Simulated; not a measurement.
Computed with DFT PBE, scalar-relativistic, plane waves, PAW. All cells share a 420 eV cutoff and Γ-centred k meshes spaced at most about 0.3 Å⁻¹ (about 0.25 or finer for metals, 2π included). No spin polarisation.

These are static total energies at zero pressure.

Two relaxed structures of TaTi3Si8:

A.

```
CELL_PARAMETERS angstrom
4.79549 0.00000 0.00000
1.21021 4.76865 0.00000
1.16650 1.12889 7.49923
ATOMIC_POSITIONS crystal
Ti 0.87521 0.87526 0.62560
Ti 0.37412 0.37494 0.12437
Ti 0.75064 0.75027 0.25053
Ta 0.24952 0.24965 0.74948
Si 0.39235 0.70206 0.79735
Si 0.87887 0.20738 0.29310
Si 0.86233 0.54622 0.95856
Si 0.36712 0.04431 0.45106
Si 0.74433 0.42100 0.57804
Si 0.24323 0.91684 0.08428
Si 0.75673 0.07857 0.92095
Si 0.25555 0.58351 0.41669
```

B.

```
CELL_PARAMETERS angstrom
2.40970 -4.14616 0.00000
2.40970 4.14616 0.00000
0.00000 0.00000 8.58306
ATOMIC_POSITIONS crystal
Ti 0.00000 0.50000 0.75041
Ti 0.50000 0.00000 0.24959
Ti 0.00000 0.00000 0.50000
Ta 0.50000 0.50000 0.00000
Si 0.15603 0.33662 0.25281
Si 0.66338 0.84397 0.74719
Si 0.84397 0.66338 0.25281
Si 0.33662 0.15603 0.74719
Si 0.33790 0.66210 0.50000
Si 0.83721 0.16279 0.00000
Si 0.66210 0.33790 0.50000
Si 0.16279 0.83721 0.00000
```

Question: Which arrangement of the elements on these sites is preferred, and by what margin?

Answer: They are level within the accuracy (under 1 meV/atom apart). The two share one framework of sites and differ in which element sits where. A has space group P1 (No. 1), 14.3 Å³/atom and no gap on its mesh; B has space group C222 (No. 21), 14.3 Å³/atom and no gap. Counting Si atoms around Ta and Ti (those within 1.25 times the shortest such distance or 1.15 times the sum of covalent radii, 1.27 where that leaves under three), A and B both have Ta 10, Ti 10. A and B both hold Si–Si bonds in all directions. Both come from invented guesses. Shaken at random and relaxed again, B came back.

For metals, differences of a few meV/atom aren't resolved. Spin–orbit coupling, which can matter for Ta, is left out. Cells without such a test can be saddle points.
